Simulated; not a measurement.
The cell below belongs to a search over invented structures; it isn't taken from experiment.

Input and command of a plane-wave DFT calculation:

```yaml
crystal:
  lattice:
    - [4.8383571982, 0.0, 0.0]
    - [0.0, 4.8383571982, 0.0]
    - [0.0, 0.0, 5.7903944554]
  atoms:
    - { symbol: Na, position: [0.5, 0.5, 0.3307071185] }
    - { symbol: W, position: [0.0, 0.0, 0.8064002708] }
    - { symbol: Se, position: [0.0, 0.5, 0.6961398951] }
    - { symbol: Se, position: [0.5, 0.0, 0.6961398951] }
    - { symbol: Se, position: [0.0, 0.0, 0.2068828204] }
basis:
  ecutwfc: 420
kpoints:
  mp_grid: { grid: [8, 8, 8] }
hamiltonian:
  xc: pbe
scf:
  occupations: { method: gaussian, width: 0.1 }
output:
  forces: true
  stress: true
  eigenvalues: true
  write_density: true
  write_potential: true
  elf: true
  volumetric_format: npy
relax:
  adjacent_minimum: "off"
  f_tol: 0.01
  max_steps: 80
  cell: { stress_tol: 0.05 }
```

```bash
dft run input.yaml --threads 1 --pin off --max-ram 2560MiB --backend cpu --events-out ev --progress --plain --runs-dir out
```

Processor: Arm Neoverse V1, 1 thread, on a host shared with other jobs.

Q: Estimate time, memory and problem size.

A: About 8.8 min, peak memory 0.59 GiB. It solves 43 bands at 75 k points (after reduction by symmetry) with about 2717 plane waves (on the last cell), in 62 SCF iterations over 8 ionic steps.
